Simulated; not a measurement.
These are results of an electronic-structure code, DFT PBE, scalar-relativistic, plane waves, PAW, and for the lanthanide a 4f-in-core norm-conserving potential, not measurements. All cells share a 690 eV cutoff and Γ-centred k meshes spaced at most about 0.3 Å⁻¹ (about 0.25 or finer for metals, 2π included). Spin is collinear in cells that carry moments; the others ran without spin or lost their moments.

These are static total energies at zero pressure.

Two relaxed structures of Tb2TiSb3:

A. (opposed moments near 0.4 μB on the magnetic atoms; signs in the order of the file 0 0 0 0 + − 0 0 0 0 0 0)

```xyz
12
Lattice="4.2439 0.0000 0.0000 -2.1220 3.6753 0.0000 0.0000 0.0000 20.8167" Properties=species:S:1:pos:R:3 pbc="T T T"
Tb    0.0000    2.4502   17.4618
Tb    2.1220    1.2251    3.3549
Tb    0.0000    2.4502    7.0534
Tb    2.1220    1.2251   13.7633
Ti    0.0000    0.0000    0.0000
Ti    0.0000    0.0000   10.4083
Sb    0.0000    2.4502    1.4832
Sb    2.1220    1.2251   19.3335
Sb    0.0000    0.0000   15.6125
Sb    0.0000    2.4502   11.8916
Sb    2.1220    1.2251    8.9251
Sb    0.0000    0.0000    5.2042
```

B. (no moments)

```xyz
6
Lattice="4.2918 0.0000 0.0000 0.0000 4.2918 0.0000 0.0000 0.0000 8.2857" Properties=species:S:1:pos:R:3 pbc="T T T"
Tb    0.0000    2.1459    5.5303
Tb    2.1459    0.0000    2.7554
Ti    0.0000    0.0000    0.0000
Sb    2.1459    2.1459    0.0000
Sb    0.0000    2.1459    2.4323
Sb    2.1459    0.0000    5.8534
```

**Question.** Which would you expect to be lower, and how large is the difference?

**Answer.** A is lower, by 240 meV/atom. A has Tb and Ti ordered on rock salt sites, space group P-3m1 (No. 164), 27.1 Å³/atom and no gap on its mesh; B has space group P-4m2 (No. 115), 25.4 Å³/atom and no gap. Counting Sb atoms around Tb and Ti (those within 1.25 times the shortest such distance or 1.15 times the sum of covalent radii, 1.27 where that leaves under three; a plus sign parts nearer from farther groups), A has Tb 6, Ti 6 and B has Tb 5+2, Ti 8. Their magnetic states differ too, which can make part of the margin. The lower one is the more open, so pressure narrows the difference. Both come from invented guesses.

Spin–orbit coupling, which can matter for Sb, is left out. The magnetic state reached may not be the lowest. Cells relaxed within their symmetry can be saddle points. Some types were kept out of the candidates beforehand, so the set may lack a known form.

The lanthanide is trivalent by construction, without f bands, f moments or other valences.
